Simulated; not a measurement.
## What a trial cell of ZrPd₂Se₅ relaxes into

These are results of DFT PBE, scalar-relativistic, plane waves, PAW, not measurements. Cutoff 420 eV, Gaussian smearing, Γ-centred meshes. Cell and atoms relax first on a coarse mesh, the cell is then made exact in the group found at 0.06 to 0.08 Å, and last on a converged mesh; the steps can't lower the symmetry of their start. No spin polarisation.

The guess for ZrPd₂Se₅ was proposed by analogy with related compounds (Cmcm, No. 63). Its size is a guess.

```yaml
crystal:
  lattice:
    - [2.33500, -6.13500, 0.00000]
    - [2.33500, 6.13500, 0.00000]
    - [0.00000, 0.00000, 12.50000]
  atoms:
    - { symbol: Zr, position: [0.19000, 0.81000, 0.25000] }
    - { symbol: Zr, position: [0.81000, 0.19000, 0.75000] }
    - { symbol: Pd, position: [0.86500, 0.13500, 0.43500] }
    - { symbol: Pd, position: [0.86500, 0.13500, 0.06500] }
    - { symbol: Pd, position: [0.13500, 0.86500, 0.56500] }
    - { symbol: Pd, position: [0.13500, 0.86500, 0.93500] }
    - { symbol: Se, position: [0.04800, 0.95200, 0.38500] }
    - { symbol: Se, position: [0.31200, 0.68800, 0.43000] }
    - { symbol: Se, position: [0.04800, 0.95200, 0.11500] }
    - { symbol: Se, position: [0.31200, 0.68800, 0.07000] }
    - { symbol: Se, position: [0.95200, 0.04800, 0.61500] }
    - { symbol: Se, position: [0.68800, 0.31200, 0.57000] }
    - { symbol: Se, position: [0.95200, 0.04800, 0.88500] }
    - { symbol: Se, position: [0.68800, 0.31200, 0.93000] }
    - { symbol: Se, position: [0.23500, 0.76500, 0.75000] }
    - { symbol: Se, position: [0.76500, 0.23500, 0.25000] }
```

Energies over the elements count from the elements' standard structures at the same level, with no fitted energy shifts.

Question: Describe the relaxed structure.

Answer: The symmetry stays Cmcm (No. 63). The volume per atom grows by 12.7 %, from 22.4 to 25.2 Å³. The shortest distance goes from 2.33 Å (Pd–Se) to 2.53 Å (Pd–Se). Conventional cell: a = 5.224 Å, b = 12.667 Å, c = 12.202 Å. Around Zr lie 6 Se at 2.57–2.81 Å; around Pd lie 6 Se at 2.53–2.66 Å; Se on a site of symmetry m has 2 Pd at 2.53 Å and 1 Zr at 2.57 Å; Se on a second site of symmetry m is surrounded by 3 Pd at 2.54–2.66 Å and 1 Zr at 2.81 Å; Se on a site of symmetry m2m is surrounded by 2 Pd at 2.61 Å and 2 Zr at 2.71 Å.

```yaml
crystal:
  lattice:
    - [2.61210, -6.33332, 0.00000]
    - [2.61210, 6.33332, 0.00000]
    - [0.00000, 0.00000, 12.20187]
  atoms:
    - { symbol: Zr, position: [0.20684, 0.79316, 0.25000] }
    - { symbol: Zr, position: [0.79316, 0.20684, 0.75000] }
    - { symbol: Pd, position: [0.85517, 0.14483, 0.44108] }
    - { symbol: Pd, position: [0.85517, 0.14483, 0.05892] }
    - { symbol: Pd, position: [0.14483, 0.85517, 0.55892] }
    - { symbol: Pd, position: [0.14483, 0.85517, 0.94108] }
    - { symbol: Se, position: [0.04607, 0.95393, 0.37896] }
    - { symbol: Se, position: [0.31569, 0.68431, 0.45034] }
    - { symbol: Se, position: [0.04607, 0.95393, 0.12104] }
    - { symbol: Se, position: [0.31569, 0.68431, 0.04966] }
    - { symbol: Se, position: [0.95393, 0.04607, 0.62104] }
    - { symbol: Se, position: [0.68431, 0.31569, 0.54966] }
    - { symbol: Se, position: [0.95393, 0.04607, 0.87896] }
    - { symbol: Se, position: [0.68431, 0.31569, 0.95034] }
    - { symbol: Se, position: [0.23666, 0.76334, 0.75000] }
    - { symbol: Se, position: [0.76334, 0.23666, 0.25000] }
```

Question: How does it come out in energy, and is it a metal?

Answer: The formation energy is −0.53 eV/atom. The gap on the 6×6×4 mesh of the 16-atom cell is 0 eV (a metal).

The last run used Gaussian smearing of 0.10 eV. The reference form of Se is held partly by dispersion forces, which this level lacks. A structure relaxed within its symmetry needn't be a true minimum. Another cell of the same search, in P-3m1, lies 85 meV/atom lower, so this cell isn't the stable form at this level.

Wall times, where recorded: PBE cell relaxation (3 runs, 8 to 16 atoms), 58 s to 8 min each; PBE single point (16 atoms), 1.9 min. They ran on one thread of Intel Xeon 6975P-C (Granite Rapids). Launch command: `dft run input.yaml --threads 1 --pin off --max-ram 2560MiB --backend cpu --events-out ev --progress --plain --runs-dir out`. Each time covers all that its run computed. The hosts were shared, and the program was a development build.
